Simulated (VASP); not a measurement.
# Al₂Cu: self-consistent run

Al₂Cu, Cm (no. 8), 6 atoms in the cell. AM05; PAW potentials Cu, Al (PBE set).

The cell is changed on purpose: last atom moved by 0.05 Å along z, cell strained by +1.0% along z.

What the run is for: stress.

## Input

INCAR:
```
SYSTEM = Al2Cu
GGA      = AM             ! functional
ISMEAR   = -1             ! smearing method
SIGMA    = 0.02           ! smearing width, eV
LWAVE    = .FALSE.        ! write WAVECAR
LCHARG   = .FALSE.        ! write CHGCAR
ISIF     = 2              ! what is computed and relaxed
PREC     = Accurate       ! precision mode
LASPH    = .TRUE.         ! aspherical terms in the spheres
LREAL    = .FALSE.        ! projectors in reciprocal space
ALGO     = Normal         ! electronic algorithm
EDIFF    = 1E-8           ! SCF threshold, eV
NELM     = 120            ! most SCF steps
GGA_COMPAT= .FALSE.      
ENCUT    = 620            ! plane-wave cutoff, eV
KPAR     = 8            
NBANDS   = 45             ! bands
```

KPOINTS:
```
Automatic mesh
0
Gamma
  11 11 10
  0 0 0
```

POSCAR:
```
Al2Cu
1.0
   -3.0335000000      3.0335000000      2.4628850000
    3.0335000000     -3.0335000000      2.4628850000
    3.0335000000      3.0335000000     -2.4628850000
Cu Al
2 4
Direct
    0.2500000000      0.2500000000      0.0000000000
    0.7500000000      0.7500000000      0.0000000000
    0.3419000000      0.1581000000      0.5000000000
    0.8419000000      0.3419000000      0.1838000000
    0.6581000000      0.8419000000      0.5000000000
    0.1683522000      0.6683522000      0.8162000000
```

Commands:
```
cat potpaw_PBE.64/Cu/POTCAR potpaw_PBE.64/Al/POTCAR > POTCAR
mpirun -np 8 vasp_std > vasp.out
```

## Result

- Pressure (GPa): -4.52
- Gap on the mesh (eV): 0.000
- Fermi level (eV): 7.718

The largest force is 0.232 eV/A.

VASP 6.6.1 took 301 s on 8 cores (Intel Xeon Platinum 8375C @ 2.90GHz (Ice Lake)), a shared host.
